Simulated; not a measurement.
SrTe built on the zincblende prototype, relaxed with r2SCAN, was run in a PAW code under altered settings. All numbers are computed, without spin polarisation but where a row says otherwise.

```xyz
2
Lattice="0.0000 3.7248 3.7248 3.7248 0.0000 3.7248 3.7248 3.7248 0.0000" Properties=species:S:1:pos:R:3 pbc="T T T"
Sr    0.0000    0.0000    0.0000
Te    1.8624    1.8624    1.8624
```

The base run's other keys:
```yaml
kpoints:
  mp_grid: { grid: [4, 4, 4] }
hamiltonian:
  xc: hse06
scf:
  occupations: { method: fixed }
  n_extra_bands: 4
```

It takes 12 iterations with 1989 plane waves at 420 eV and 8 k points, and leaves a mean stress of 0.00 GPa. The gap over this mesh is 3.563 eV.

Outcomes, with energy and stress as changes against the base:
```csv
setting,outcome,ΔF (meV/atom),Δ mean stress (GPa),gap on the mesh (eV),iterations
"PBE hybrid, exx coeff 0.5, omega 0.3 1/Å",converged,–,-0.1,4.011,15
scf.exx.ecutfock_ratio: 2,converged,0.0,0.0,3.563,12
"PBE hybrid, exx coeff 1.0, omega 0.5 1/Å",converged,–,-0.3,4.231,16
"PBE hybrid, exx coeff 0.1, omega 0.3 1/Å",converged,–,+0.1,3.007,9
basis.ecutwfc: -100,refused,–,–,–,–
basis.ecutwfc: 160,"converged, warned",+18868,-4.8,3.383,13
```
A dash marks a value that wasn't obtained or can't be compared. Stress is positive in compression.

- PBE hybrid, exx coeff 0.5, omega 0.3 1/Å. That is 50 % exact exchange, screened with ω = 0.3 1/Å, against HSE06's 25 % screened at 0.208 1/Å. The mean stress moves by -0.1 GPa and the gap on the mesh by +0.448 eV (to 4.011). Totals of different functionals aren't comparable.
- PBE hybrid, exx coeff 1.0, omega 0.5 1/Å. That is 100 % exact exchange, screened with ω = 0.5 1/Å, against HSE06's 25 % screened at 0.208 1/Å. The mean stress moves by -0.3 GPa and the gap on the mesh by +0.668 eV (to 4.231). Totals of different functionals aren't comparable.
- PBE hybrid, exx coeff 0.1, omega 0.3 1/Å. That is 10 % exact exchange, screened with ω = 0.3 1/Å, against HSE06's 25 % screened at 0.208 1/Å. The mean stress moves by +0.1 GPa and the gap on the mesh by -0.556 eV (to 3.007). Totals of different functionals aren't comparable.
- basis.ecutwfc: -100. It is rejected at once. Error: invalid value for `basis.ecutwfc`: must be finite and > 0; got -100 eV
- basis.ecutwfc: 160. 531 plane waves in place of 1989. The free energy moves by +18868 meV an atom, the mean stress by -4.8 GPa and the gap on the mesh by -0.180 eV (to 3.383). The basis is too small: these are errors of the cutoff. Warned: cutoff below recommended.

Within 1 meV an atom, 0.1 GPa and 0.005 eV of the base stay: scf.exx.ecutfock_ratio: 2.

No spin-orbit coupling is included; it can move band edges with weight on the heavy atoms by tenths of an eV.

The stress of a hybrid is loosely converged in these runs.

The meshes of the hybrids are coarse, so their gaps aren't converged to the digits shown.

Run times: 6 of the runs behind this (inputs of 2 atoms) took 8.8 to 43 s of wall time each (median 31 s), on 4 threads (processor not recorded). Of these: HSE06 single point, 32 s. Launch command: `dft run input.yaml --threads 4 --pin off --max-ram 3686MiB --backend cpu --events-out ev --progress --plain --runs-dir out`. The program was a development build.
